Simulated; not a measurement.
V₂O₅ (P6mm) at 3 levels of theory

One geometry, relaxed with PBE; plane waves with PAW potentials, scalar-relativistic. No spin polarisation. +U rows take U_eff V 3.25 eV on the d shells. Gaps are the least over mesh and band path; pressure is positive in compression.

Space group P6mm (No. 183). a = 5.900 Å, b = 5.900 Å, c = 4.856 Å, α = 90.00°, β = 90.00°, γ = 120.00°
| atom | site | symmetry | x | y | z |
| --- | --- | --- | --- | --- | --- |
| V | 2b | 3m. | 0.3333 | 0.6667 | 0.5739 |
| O | 2b | 3m. | 0.3333 | 0.6667 | 0.9008 |
| O | 3c | 2mm | 0.0000 | 0.5000 | 0.4647 |

| level | cutoff (eV) | k mesh | gap (eV) | pressure (GPa) |
| --- | --- | --- | --- | --- |
| PBE | 420 | 6×6×6 | 2.79 | 0.0 |
| PBE+U | 420 | 6×6×6 | 2.96 | 0.5 |
| PBEsol | 420 | 6×6×6 | 2.77 | -2.4 |

The cell holds layers, chains or molecules and no dispersion correction was added, so their binding is poorly described.

It was reached by relaxing an invented guess, and it needn't be the stable form of this composition.

Cost: 4 of the runs behind this (inputs of 7 atoms) took 2.7 to 3.2 min of wall time each, on one thread of Arm Neoverse V1. Of these: PBEsol single point, 2.7 min; PBE cell relaxation, 3.2 min. Each time covers all that its run computed. The hosts were shared, so the times are rough. The program was a development build.
